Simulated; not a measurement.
A MoS2 bilayer, stacking AA' at its r2SCAN+rVV10 geometry, run in a plane-wave code at 3 levels of theory. No magnetic order and no zero-point or thermal motion; the cell was built from a prototype and may be hypothetical.

The LDA input:
```yaml
crystal:
  lattice:
    - [3.1724079739, 0.0, 0.0]
    - [-1.586203987, 2.7473858966, 0.0]
    - [0.0, 0.0, 43.3800358432]
  atoms:
    - { symbol: Mo, position: [0.3333333333, 0.6666666667, 0.2508834066] }
    - { symbol: S, position: [0.6666666667, 0.3333333333, 0.2867560964] }
    - { symbol: S, position: [0.6666666667, 0.3333333333, 0.2150299106] }
    - { symbol: Mo, position: [0.6666666667, 0.3333333333, 0.3945747968] }
    - { symbol: S, position: [0.3333333333, 0.6666666667, 0.4304282928] }
    - { symbol: S, position: [0.3333333333, 0.6666666667, 0.358702107] }
  periodic: [true, true, false]
kpoints:
  mp_grid: { grid: [12, 12, 1] }
  band_path:
    path: [[0.0, 0.0, 0.0], [0.5, 0.0, 0.0], [0.3333333333, 0.3333333333, 0.0]]
    npoints: 1
hamiltonian:
  xc: lda
scf:
  occupations: { method: fixed }
  n_extra_bands: 5
output:
  forces: true
  stress: true
  eigenvalues: true
```

Main results, then, where recorded, the levels near the gap in eV from the Fermi energy (columns number the bands from 0), one row a point of the path (Γ, M, K):
```
Crystal: 6 atoms, lattice volume = 378.093 Å³
Symmetry: 12 space group operations
Space group: P-3m1 (ITA 164)
```
```
Basis set: ecut = 420 eV, 7381 PW (Γ)
Bands: 31, of which v1, the nominal top of the filled ones, is band 26 counted from 1 (25 counted from 0)
k-points: 19 of 144
Free energy (F): -13169.594211 eV
Fermi energy:    -5.717978 eV
--- Forces (eV/Å), atoms counted from 1 ---
  atom   1  Mo      0.00000      0.00000    -0.01067
  atom   2  S       0.00000      0.00000    -0.32047
  atom   3  S       0.00000      0.00000      0.39943
  atom   4  Mo      0.00000      0.00000      0.01067
  atom   5  S       0.00000      0.00000    -0.39943
  atom   6  S       0.00000      0.00000      0.32047
--- 2D stress c σ (N/m, compression-positive) ---
       -7.122676       0.000000       0.000000
        0.000000      -7.122676       0.000000
        0.000000       0.000000       0.000000
  P = ½ c Tr σ = -7.1227 N/m
```
```tsv
band_21	band_22	band_23	band_24	band_25	band_26	band_27	band_28
-1.964	-1.964	-1.735	-0.645	0.000	2.319	2.319	2.332
-2.259	-1.452	-1.368	-1.126	-1.075	1.792	1.812	2.256
-3.350	-2.538	-2.538	-0.534	-0.458	1.209	1.209	2.308
```

The LDA gap is indirect, 1.21 eV (Γ to K), below the direct gap of 1.67 eV at K.

PBE+SOC. Against the first input these blocks differ (the band path and keys that only write files left aside):
```yaml
hamiltonian:
  xc: pbe
scf:
  occupations: { method: fermi_dirac, width: 0.02 }
  n_extra_bands: 10
magnetization:
  noncollinear: true
  spin_orbit: true
```

```
Basis set: ecut = 420 eV, 7381 PW (Γ)
Bands: 62, of which v1, the nominal top of the filled ones, is band 52 counted from 1 (51 counted from 0)
k-points: 19 of 144
Free energy (F): -13527.950786 eV
Fermi energy:    -4.894179 eV
--- Forces (eV/Å), atoms counted from 1 ---
  atom   1  Mo      0.00000      0.00000    -0.01851
  atom   2  S       0.00000      0.00000      0.11509
  atom   3  S       0.00000      0.00000    -0.21498
  atom   4  Mo      0.00000      0.00000      0.01851
  atom   5  S       0.00000      0.00000      0.21498
  atom   6  S       0.00000      0.00000    -0.11509
--- 2D stress c σ (N/m, compression-positive) ---
        2.288014       0.000000       0.000000
        0.000000       2.288014       0.000000
        0.000000       0.000000       0.000000
  P = ½ c Tr σ = 2.2880 N/m
```
```tsv
band_42	band_43	band_44	band_45	band_46	band_47	band_48	band_49	band_50	band_51	band_52	band_53	band_54	band_55	band_56	band_57
-2.540	-2.540	-2.521	-2.521	-2.337	-2.337	-1.212	-1.212	-0.602	-0.602	1.687	1.687	1.701	1.701	1.765	1.765
-2.883	-2.883	-2.076	-2.076	-1.998	-1.998	-1.711	-1.711	-1.663	-1.663	1.205	1.205	1.225	1.225	1.691	1.691
-3.924	-3.924	-3.184	-3.184	-3.158	-3.158	-1.155	-1.155	-0.991	-0.991	0.628	0.628	0.631	0.631	1.790	1.790
```

PBE+SOC gives an indirect gap of 1.23 eV, from Γ to K; the least direct gap is 1.62 eV at K. The mean in-plane stress at these positions is +2.29 N/m, compression counted positive.

r2SCAN. Against the first input these blocks differ (the band path and keys that only write files left aside):
```yaml
hamiltonian:
  xc: r2scan
```

```
Basis set: ecut = 500 eV, 9537 PW (Γ)
Bands: 31, of which v1, the nominal top of the filled ones, is band 26 counted from 1 (25 counted from 0)
k-points: 19 of 144
Free energy (F): -13564.271709 eV
Fermi energy:    -5.688270 eV
--- Forces (eV/Å), atoms counted from 1 ---
  atom   1  Mo      0.00000      0.00000    -0.01544
  atom   2  S       0.00000      0.00000    -0.05083
  atom   3  S       0.00000      0.00000    -0.01047
  atom   4  Mo      0.00000      0.00000      0.01544
  atom   5  S       0.00000      0.00000      0.01047
  atom   6  S       0.00000      0.00000      0.05083
--- 2D stress c σ (N/m, compression-positive) ---
        1.415360       0.000000       0.000000
        0.000000       1.415360       0.000000
        0.000000       0.000000       0.000000
  P = ½ c Tr σ = 1.4154 N/m
```
```tsv
band_21	band_22	band_23	band_24	band_25	band_26	band_27	band_28
-2.089	-2.089	-1.850	-0.622	0.000	2.489	2.489	2.504
-2.428	-1.600	-1.517	-1.155	-1.103	1.931	1.953	2.412
-3.508	-2.727	-2.727	-0.532	-0.462	1.315	1.315	2.563
```

With r2SCAN the valence top lies at Γ and the conduction bottom at K, 1.31 eV higher; the smallest vertical gap, at K, is 1.78 eV. With the atoms held, the mean in-plane stress is +1.42 N/m (compression positive).

Totals of different functionals, or with and without spin-orbit coupling, can't be compared.

Only the levels marked +SOC include spin-orbit coupling.

Cost: 6 timed runs behind this (inputs of 6 atoms) needed 10 s to 3.1 min of wall time each (median 46 s), on 4 threads of Arm Neoverse N1. Of these: LDA single point, 10 s; PBE band structure, 13 s; r2SCAN single point, 23 s; r2SCAN+rVV10 relaxation, 3.1 min. Launch command: `dft run input.yaml --threads 4 --pin off --max-ram 5529MiB --backend cpu --events-out ev --progress --plain --runs-dir out`. The times give a sense of scale, and aren't a controlled comparison. The hosts were shared, so the times are rough. The program was a development build.
